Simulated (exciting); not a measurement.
# Si3S (P-6m2) in exciting: reference runs

Aim: a first look at Si3S with PBE, on the cell as given.

Everything below comes from runs of exciting sodium. Logs are shortened: lines on timing, memory, paths and dates and some standing lists are left out, and cuts for length are marked.

### Step 1. Starting point

It takes space group P-6m2 (No. 187, hexagonal). The conventional cell has a = 2.945 Å, b = 2.945 Å, c = 7.459 Å, α = 90.00°, β = 90.00°, γ = 120.00°. Around Si (site symmetry 3m) lie 3 S at 2.26 Å. Si (site symmetry -6m2) has 12 Si at 2.82 to 2.94 Å as nearest neighbours. Around S (site symmetry -6m2) lie 6 Si at 2.26 Å.

The cell was built by a generator and needn't be a form met in nature.

### Step 2. Single point, PBE

input.xml reads:

```xml
<input>
  <title>Si3S</title>
  <structure speciespath="./" tshift="false">
    <crystal scale="1">
      <basevect>5.564968160618 0.000000000000 0.000000000000</basevect>
      <basevect>-2.782484089758 4.819403797923 0.000000000000</basevect>
      <basevect>0.000000000000 0.000000000000 14.094628408643</basevect>
    </crystal>
    <species speciesfile="Si.xml" rmt="2">
      <atom coord="0.000000000000 0.000000000000 0.698880260000"/>
      <atom coord="0.000000000000 0.000000000000 0.301119740000"/>
      <atom coord="0.333333330000 0.666666670000 0.000000000000"/>
    </species>
    <species speciesfile="S.xml" rmt="1.9">
      <atom coord="0.333333330000 0.666666670000 0.500000000000"/>
    </species>
  </structure>
  <groundstate do="fromscratch" ngridk="10 10 4" rgkmax="7.5" gmaxvr="14" lmaxapw="10" lmaxmat="10" lmaxvr="8" xctype="GGA_PBE" stype="Fermi Dirac" swidth="0.00183747" nempty="14" ValenceRelativity="iora*" epsengy="1e-05" epspot="1e-05" maxscl="60" tforce="true" outputlevel="normal"/>
  <properties>
    <chargedensityplot>
      <plot3d>
        <box grid="15 15 38">
          <origin coord="0 0 0"/>
          <point coord="1 0 0"/>
          <point coord="0 1 0"/>
          <point coord="0 0 1"/>
        </box>
      </plot3d>
    </chargedensityplot>
    <elfplot>
      <plot3d>
        <box grid="15 15 38">
          <origin coord="0 0 0"/>
          <point coord="1 0 0"/>
          <point coord="0 1 0"/>
          <point coord="0 0 1"/>
        </box>
      </plot3d>
    </elfplot>
    <exccplot>
      <plot3d>
        <box grid="15 15 38">
          <origin coord="0 0 0"/>
          <point coord="1 0 0"/>
          <point coord="0 1 0"/>
          <point coord="0 0 1"/>
        </box>
      </plot3d>
    </exccplot>
  </properties>
</input>
```

Potentials or basis: all-electron LAPW+lo, shipped species files, valence relativity iora*.

The run is started by

```sh
OMP_NUM_THREADS=1 exciting_smp
```

INFO.OUT:

```text
================================================================================
EXCITING SODIUM started
[... 10 lines left out ...]

 Lattice vectors (cartesian) :
      5.5649681606      0.0000000000      0.0000000000
     -2.7824840898      4.8194037979      0.0000000000
      0.0000000000      0.0000000000     14.0946284086

 Reciprocal lattice vectors (cartesian) :
      1.1290604233      0.6518633416     -0.0000000000
      0.0000000000      1.3037266788      0.0000000000
      0.0000000000     -0.0000000000      0.4457858075

 Unit cell volume                           :     378.0155193493
 Brillouin zone volume                      :       0.6561905550

 Species :    1 (Si)
     parameters loaded from                 :    Si.xml
     name                                   :    silicon
     nuclear charge                         :     -14.00000000
     electronic charge                      :      14.00000000
     atomic mass                            :   51196.73454000
     muffin-tin radius                      :       2.00000000
     # of radial points in muffin-tin       :     300

     atomic positions (lattice) :
       1 :   0.00000000  0.00000000  0.69888026
       2 :   0.00000000  0.00000000  0.30111974
       3 :   0.33333333  0.66666667  0.00000000

 Species :    2 (S)
     parameters loaded from                 :    S.xml
     name                                   :    sulphur
     nuclear charge                         :     -16.00000000
     electronic charge                      :      16.00000000
     atomic mass                            :   58452.74216000
     muffin-tin radius                      :       1.90000000
     # of radial points in muffin-tin       :     300

     atomic positions (lattice) :
       1 :   0.33333333  0.66666667  0.50000000

 Total number of atoms per unit cell        :       4

 Spin treatment                             :    spin-unpolarised

 Number of Bravais lattice symmetries       :      24
 Number of crystal symmetries               :      12

[... 32 lines left out ...]
     Generalised gradient approximation (GGA)

[... 20 lines left out ...]
+ SCF iteration number :    1                                                  +
++++++++++++++++++++++++++++++++++++++++++++++++++++++++++++++++++++++++++++++++
 Total energy                               :     -1268.04808425
 _______________________________________________________________
 Fermi energy                               :         0.38395558
 Kinetic energy                             :      1275.38647871
 Coulomb energy                             :     -2454.97175195
 Exchange energy                            :       -86.08847596
 Correlation energy                         :        -2.37433505
[... 383 lines left out ...]
 RMS change in effective potential (target) :  0.995453E-09  ( 0.100000E-04)
 Absolute change in total energy   (target) :  0.189484E-06  ( 0.100000E-04)
 Charge distance                   (target) :  0.266205E-08  ( 0.100000E-04)
 Abs. change in max-nonIBS-force   (target) :  0.569052E-07  ( 0.500000E-04)

++++++++++++++++++++++++++++++++++++++++++++++++++++++++++++++++++++++++++++++++
| Convergency criteria checked for the last 2 iterations                       +
| Convergence targets achieved. Performing final SCF iteration                 +
++++++++++++++++++++++++++++++++++++++++++++++++++++++++++++++++++++++++++++++++
 Total energy                               :     -1269.19147170
 _______________________________________________________________
 Fermi energy                               :         0.38100415
 Kinetic energy                             :      1273.94330249
 Coulomb energy                             :     -2454.67544039
 Exchange energy                            :       -86.08420339
 Correlation energy                         :        -2.37513041

 DOS at Fermi energy (states/Ha/cell)       :        36.05068146

 Electron charges :
     core                                   :        40.00000000
     core leakage                           :         0.01149493
     valence                                :        18.00000000
     interstitial                           :         9.08763045
     charge in muffin-tin spheres :
                  atom     1    Si          :        11.76423789
                  atom     2    Si          :        11.76423789
                  atom     3    Si          :        11.59054917
                  atom     4     S          :        13.79334461
     total charge in muffin-tins            :        48.91236955
     total charge                           :        58.00000000

++++++++++++++++++++++++++++++++++++++++++++++++++++++++++++++++++++++++++++++++
+ Self-consistent loop stopped                                                 +
++++++++++++++++++++++++++++++++++++++++++++++++++++++++++++++++++++++++++++++++
 STATE.OUT is written

--------------------------------------------------------------------------------
- Writing atomic positions and forces                                          -
--------------------------------------------------------------------------------

 Atomic positions (lattice) :
 atom     1  Si  :     0.00000000    0.00000000    0.69888026
 atom     2  Si  :     0.00000000    0.00000000    0.30111974
 atom     3  Si  :     0.33333333    0.66666667    0.00000000
 atom     4   S  :     0.33333333    0.66666667    0.50000000

 Total atomic forces including IBS (cartesian) :
 atom     1  Si  :     0.00000000    0.00000000    0.08333565
 atom     2  Si  :     0.00000000    0.00000000   -0.08333565
 atom     3  Si  :    -0.00000000    0.00000000    0.00000000
 atom     4   S  :    -0.00000000   -0.00000000    0.00000000

 Atomic force components including IBS (cartesian) :
 atom     1  Si  :     0.00000000    0.00000000    0.35502198   HF force
                 :    -0.00000000    0.00000000   -0.26598746   core correction
                 :     0.00000000    0.00000000   -0.00569886   IBS correction
 atom     2  Si  :     0.00000000    0.00000000   -0.35502198   HF force
                 :     0.00000000    0.00000000    0.26598746   core correction
                 :     0.00000000    0.00000000    0.00569886   IBS correction
 atom     3  Si  :    -0.00000000   -0.00000000    0.00000000   HF force
                 :     0.00000000    0.00000000    0.00000000   core correction
                 :     0.00000000   -0.00000000    0.00000000   IBS correction
 atom     4   S  :    -0.00000000    0.00000000    0.00000000   HF force
                 :    -0.00000000   -0.00000000    0.00000000   core correction
                 :    -0.00000000   -0.00000000    0.00000000   IBS correction

********************************************************************************
* Groundstate module stopped                                                   *
********************************************************************************

================================================================================
| EXCITING SODIUM stopped                                                      =
================================================================================
```

Run time: 5.7 min. Hardware: 1 thread of Arm Neoverse V2, shared host; peak memory 0.19 GiB.

Results:

```
Free energy                                       : -34536.4704 eV
Largest force                                     : 4.285 eV/Å
Band gap on the k mesh                            : none (metal or under the smearing width)
All electrons inside the program's atomic spheres : Si 11.76, 11.59; S 13.79 (radii Si 2.0, S 1.9 bohr)
```

Forces in eV/Å, atoms in the order of the input:
```
Si   0.000  0.000  4.285
Si   0.000  0.000 -4.285
Si   0.000  0.000  0.000
S    0.000  0.000  0.000
```

Caveat: the log's total energy holds no entropy term; the free energy is that total less TS from the occupations; forces of over 1 eV/Å show positions far from the minimum, so gaps and moduli don't describe the material at rest.
